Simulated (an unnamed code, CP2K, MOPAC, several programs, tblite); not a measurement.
## What each method gives for Cu2HgSnS4 (stannite)

Cu2HgSnS4 (stannite), relaxed with r2SCAN in the unnamed code, was computed with several methods. The symmetry is I-42m (No. 121, tetragonal); conventional cell a = 5.587 Å, c = 10.933 Å, 21.33 Å³ an atom. Around Cu lie 4 S at 2.31 Å; around Hg lie 4 S at 2.57 Å; around Sn lie 4 S at 2.44 Å; around S lie 2 Cu at 2.31 Å and 1 Sn at 2.44 Å and 1 Hg at 2.57 Å. These are computed values for a spin-unpolarised cell that may be hypothetical; none is a measurement.

Space group I-42m (No. 121). a = 5.587 Å, b = 5.587 Å, c = 10.933 Å, α = 90.00°, β = 90.00°, γ = 90.00°
```csv
atom,site,symmetry,x,y,z
Cu,4d,-4..,0.0000,0.5000,0.2500
Hg,2a,-42m,0.0000,0.0000,0.0000
Sn,2b,-42m,0.5000,0.5000,0.0000
S,8i,..m,0.7399,0.7399,0.1412
```

Gaps and times are for a single point on this cell; volume and bulk modulus come from each method's own relaxation or energy curve at fixed shape, which is too stiff where a cell has free coordinates or axes. Times are rough, from shared hosts (Arm Neoverse V2), and each method has its own mesh and cell size. A double dagger marks a value from a curve with shape and coordinates held. A star marks a curve whose lowest point is an end point. PM7 (MOPAC), GFN1-xTB (tblite), GFN2-xTB (tblite) treat a cluster of cells at its zone centre, which samples few k points: where these miss a band edge, the gap comes out too large for that reason alone. Gaps from k meshes are read at a limited set of points (mesh, symmetry points, PBE's band edges), so each method's own least gap may be somewhat smaller. xTB and the PM methods were fitted mostly to molecules, and can miss a solid's gap by electronvolts. Minimal bases can be far off for gaps. d marks a direct gap, i an indirect one (no mark: not told apart), a dash a value that wasn't computed or didn't pass its checks.

| method | kind | gap (eV) | own volume (Å³/atom) | bulk modulus (GPa) | atoms computed | processor time |
| --- | --- | --- | --- | --- | --- | --- |
| GFN1-xTB (tblite) | tight binding | 0.06 | 21.84‡ | 69‡ | 64 | |
| light PBE (260 eV, its own mesh) | light plane-wave | 0.01 | – | – | 8 | 4.5 s |
| GFN2-xTB (tblite) | tight binding | 0.02 | 23.39*‡ | – | 64 | |
| PBE | semilocal | 0.01 | 21.99 | 64‡ | 8 | 31 s |
| PBE/SZV (CP2K) | small basis | 0.07 d | 22.68‡ | 78‡ | 8 | |
| PM7 (MOPAC) | semi-empirical | 5.15 | – | – | 64 | |
| r2SCAN | semilocal | 0.02 | 21.33 | 73‡ | 8 | 70 s |
| PBE/DZVP (CP2K) | small basis | 0.01 | 22.35‡ | 60‡ | 8 | |

Volumes against r2SCAN's: PBE +3.1 %.

With PBE and r2SCAN the bands overlap or touch, or nearly. Semilocal functionals can close a real gap, so this doesn't show a metal; small gaps of other methods may in turn close between the points read or with spin-orbit coupling, and the solid may be a semimetal.

Spin-orbit coupling is left out; in compounds of Pb, Bi, Tl or Hg it can lower a gap by up to about 1 eV, split its edges or invert the bands.
